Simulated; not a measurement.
This run works on a generated trial structure, not on a known crystal.

Input and command of a plane-wave DFT calculation:

```yaml
crystal:
  lattice:
    - [1.52116896, -2.13130137, 0.0]
    - [1.52116896, 2.13130137, 0.0]
    - [0.0, 0.0, 8.58232768]
  atoms:
    - { symbol: Lu, position: [0.0, 0.0, 0.0] }
    - { symbol: F, position: [0.5, 0.5, 0.75904006] }
    - { symbol: F, position: [0.0, 0.0, 0.5] }
    - { symbol: F, position: [0.5, 0.5, 0.24095994] }
basis:
  ecutwfc: 420
kpoints:
  mp_grid: { grid: [8, 8, 2] }
hamiltonian:
  xc: pbe
scf:
  occupations: { method: gaussian, width: 0.1 }
  lower_state_search: "off"
output:
  forces: true
  stress: true
  eigenvalues: true
relax:
  adjacent_minimum: "off"
  f_tol: 0.04
  max_steps: 70
  cell: { stress_tol: 0.4 }
```

```bash
dft run input.yaml --threads 1 --pin off --max-ram 2048MiB --backend cpu --events-out ev --progress --plain --runs-dir out
```

Processor: Arm Neoverse V1, 1 thread, on a host shared with other jobs.

**Question.** Estimate time, memory and problem size.

**Answer.** About 2.9 min, peak memory 0.36 GiB. It solves 28 bands at 42 k points (after reduction by symmetry) with about 919 plane waves (on the last cell), in 234 SCF iterations over 26 ionic steps.
